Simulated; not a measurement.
## FeCo3: zone-centre modes

Theory: DFT PBE, scalar-relativistic, plane waves, PAW. Settings: 420 eV plane-wave cutoff, Γ-centred 24×24×6 mesh, Gaussian smearing of 0.20 eV. Collinear spin, site moments 2.4, 1.7, 1.7, 1.7 μB. Phonons by linear response, acoustic sum rule imposed.

The cell, relaxed at this level:
```xyz
4
Lattice="2.4964 0.0000 0.0000 -1.2482 2.1620 0.0000 0.0000 0.0000 8.2246" Properties=species:S:1:pos:R:3 pbc="T T T"
Fe    1.2482    0.7207    4.1123
Co    1.2482    0.7207    0.0000
Co    0.0000    1.4413    6.2142
Co    0.0000    1.4413    2.0103
```

The cell was found from a structure generator's guess, not taken from experiment. In a metal, frequencies depend on the k mesh and the smearing, soft modes most.

Optical modes at Γ:
```csv
frequency (THz),degeneracy
1.59,2
2.52,2
3.81,2
6.45,1
6.62,1
8.24,1
```

All 9 optical modes at Γ are real: no displacement of atoms at fixed cell lowers the energy to second order. Strains and modes at other wave vectors aren't tested by this run.

Time and hardware: the PBE phonon run behind this took 17 min on 4 threads of Intel Xeon 6975P-C (Granite Rapids), with a peak memory of 5.8 GiB. The host was shared, and the program was a development build.
